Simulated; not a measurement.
## From a trial cell to the properties of RbLuS₂ (NaFeO2-type structure)

**The experiment.** The Crystallography Open Database holds a measured cell of trigonal RbLuS2 (space group R-3m) at 293 K (1996): a, c = 3.991, 22.838 Å, 26.25 Å³/atom.

The computed numbers are results of PBEsol, scalar-relativistic (no spin polarisation) in a plane-wave PAW code at 420 eV, 10×10×10 k-mesh, Gaussian smearing of 0.05 eV. The datasets are the program's generated set soft_2.

The start was a prototype's sites filled with these elements; the Crystallography Open Database holds the compound in this structure.

The first cell, 1 % over the database's volume:

```
Rb Lu S
1.0
     2.03549    1.17519    7.38962
    -2.03549    1.17519    7.38962
     0.00000   -2.35039    7.38962
Rb Lu S
1 1 2
Direct
  0.50000 0.50000 0.50000
  0.00000 0.00000 0.00000
  0.26670 0.26670 0.26670
  0.73330 0.73330 0.73330
```

The runs in order:

```tsv
run	level	k-mesh	kind	V (Å³/atom)	P (GPa)	E − E(final) (meV/atom)	gap on the mesh (eV)
1	PBEsol	10×10×10	cell and atoms relaxed	25.26	0.0	0.0	2.07
```

Cell and atoms are those of this level's equilibrium.

The final structure (symmetry read at 0.01 Å). Symmetry: R-3m, No. 166, trigonal system. Conventional cell: a = 3.932 Å, b = 3.932 Å, c = 22.634 Å, α = 90.00°, β = 90.00°, γ = 120.00°. Rb (site symmetry -3m) is surrounded by 6 S at 3.26 Å. Lu (site symmetry -3m) is surrounded by 6 S at 2.69 Å. Around S (site symmetry 3m) lie 3 Lu at 2.69 Å. (Shells end 15 % past the nearest neighbour.)

At the final geometry the gap, band path included, is 2.07 eV. The equation of state gives B0 = 48 GPa and B0′ = 4.5. Against the elements' standard states, run alike and uncorrected, the formation energy is -1.86 eV/atom. The runs in the table took roughly 2.8 core-minutes.

**Reading the result.**

Formal charges Rb⁺, Lu³⁺, S²⁻ balance and leave closed shells on every ion, so a band insulator is expected, and the gap is 2.07 eV.

Shannon's ionic radii give a check on the bond lengths: Rb⁺ with 6 neighbours 1.52 Å + S²⁻ 1.84 Å = 3.36 Å against a computed mean of 3.26 Å; Lu³⁺ with 6 neighbours 0.86 Å + S²⁻ 1.84 Å = 2.70 Å against a computed mean of 2.69 Å. The largest miss is -3 %; bonds shorter than the sum are usual where the bond is partly covalent, as with large, soft anions.

**Against experiment.** PBEsol gives 3.932, 22.634 Å and 25.26 Å³/atom, −3.8 % in volume (−1.3 % in length) from the database's cell. That is a large miss for PBEsol, or the entry is off.

Kohn–Sham gaps of semilocal functionals lie under measured ones, often by a third or more. No spin–orbit coupling, a notable omission for heavy elements.
